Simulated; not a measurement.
In ZnO (zinc blende type) the Zn atom of the primitive cell, with all its periodic images, is moved by 0.06 Å along [111].

```
Zn O
1.0
     0.00000    2.31000    2.31000
     2.31000    0.00000    2.31000
     2.31000    2.31000    0.00000
Zn O
1 1
Cartesian
  0.0346 0.0346 0.0346
  1.1550 1.1550 1.1550
```

All numbers below come from an electronic-structure code, HSE06, plane waves, all-electron PAW datasets generated for the crystal, point nucleus.

Cutoff 540 eV; exchange singularity: regularized; k-mesh 4×4×4 Γ-centred; Fermi–Dirac smearing of 0.05 eV; no spin polarisation.

What force results?

The force on it along the displacement is -0.4491 eV/Å, a force constant of 7.49 eV/Å². The cell stands under a pressure of -4.1 GPa, which shifts the constant from its value at the relaxed volume. A one-sided step along [111] also holds the cubic anharmonicity.

```csv
atom,Fx (eV/Å),Fy (eV/Å),Fz (eV/Å)
Zn1,-0.2593,-0.2593,-0.2593
O2,0.2593,0.2593,0.2593
```

The k-mesh is coarse, so these values belong to this mesh and can lie far from the converged ones. This cubic structure is a model: it isn't the usual form of the substance at ambient conditions, and such phases are metastable or hypothetical.
